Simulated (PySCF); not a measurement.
Ranking problems on computed properties.

All species are isolated and taken at one optimised geometry (atoms past krypton carry core potentials, spin–orbit coupling is left out); the electronic structure was computed with PySCF and density fitting.

Dipoles, sizes and rotational constants follow the conformer. The torsions of the flexible species, by atom-mapped SMILES:
- `[F:1][c:2]1[cH:3][cH:4][c:5]([O:6][SiH3:7])[cH:8][c:9]1[F:10]`: C4–C5–O6–Si7 -176°
- `[O:1]=[C:2]([O-:3])[CH:4]=[C:5]=[S:6]`: O1–C2–C4–C5 159°
- `[CH2:1]=[CH:2][GeH2:3][NH2:4]`: C1–C2–Ge3–N4 128°, H–N4–Ge3–C2 174°, H–N4–Ge3–C2 -61°

Problem. Rank by lowest singlet excitation, highest first (TDDFT wB97X-D/def2-SVPD at PBE0-D3(BJ)/def2-SVP geometries).
A. `c1c(O[SiH3])cc(c(c1)F)F`
B. `[O]=[Os](=[O])(=[O])=[S]`
C. `O=S(=O)(F)F`
D. `C1[C@H]2C[C@@H]12`

Solution. C (8.07 eV), D (7.34 eV), A (5.11 eV), B (2.63 eV).

Problem. Give the two extremes of that set as wavelengths.

Solution. `[O]=[Os](=[O])(=[O])=[S]`: 471 nm; `O=S(=O)(F)F`: 154 nm.

Problem. Rank by HOMO–LUMO gap, highest first (wB97X-D/def2-SVPD at PBE0-D3(BJ)/def2-SVP geometries).
A. `[O]=[Os](=[O])(=[O])=[S]`
B. `O=S(=O)(F)F`
C. `c1(ccc(F)c(c1)F)O[SiH3]`
D. `[C@H]12[C@H](C1)C2`

Solution. B (13.50 eV), D (11.67 eV), C (9.56 eV), A (7.87 eV).

Problem. Rank by static isotropic polarisability, highest first (wB97X-D/def2-SVPD at PBE0-D3(BJ)/def2-SVP geometries).
A. `C1[C@H]2C[C@@H]12`
B. `[O]=[Os](=[O])(=[O])=[S]`
C. `Fc1ccc(O[SiH3])cc1F`
D. `O=S(=O)(F)F`

Solution. C (99.6 au), B (67.8 au), A (43.8 au), D (28.9 au).

Problem. Rank by HOMO energy, lowest first (wB97X-D/def2-SVPD at PBE0-D3(BJ)/def2-SVP geometries).
A. `C1[C@H]2C[C@@H]12`
B. `O=S(=O)(F)F`
C. `[O]=[Os](=[O])(=[O])=[S]`
D. `Fc1ccc(O[SiH3])cc1F`

Solution. B (-12.81 eV), C (-10.82 eV), A (-8.95 eV), D (-8.58 eV).

Problem. By how much do the two ends of that ranking differ?

Solution. By 4.23 eV, between `Fc1ccc(O[SiH3])cc1F` and `O=S(=O)(F)F`.

Problem. Rank by smallest rotational constant, highest first (PBE0-D3(BJ)/def2-SVP).
A. `C(=C=S)C([O-])=O`
B. `N#[C][GeH2][Cl]`
C. `C=[CH][GeH2][NH2]`
D. `FC1=C(F)C=C(O[SiH3])C=C1`
E. `C1[C@H]2C[C@@H]12`

Solution. E (8.476 GHz), C (2.484 GHz), B (1.747 GHz), A (1.228 GHz), D (0.510 GHz).

Problem. By how much do the two ends of that ranking differ?

Solution. By 7.966 GHz, between `C1[C@H]2C[C@@H]12` and `Fc1ccc(O[SiH3])cc1F`.

Wall time of the runs: TDDFT wB97X-D/def2-SVPD (4 runs, 5 to 16 atoms), 11 s to 2.9 min each; PBE0-D3(BJ)/def2-SVP geometry optimisation (5 runs, 6 to 16 atoms), 11 to 72 s each. They ran on one thread of Arm Neoverse V1 (where recorded). The times give a sense of scale, and aren't a controlled comparison. Some hosts were shared, so the times are rough.
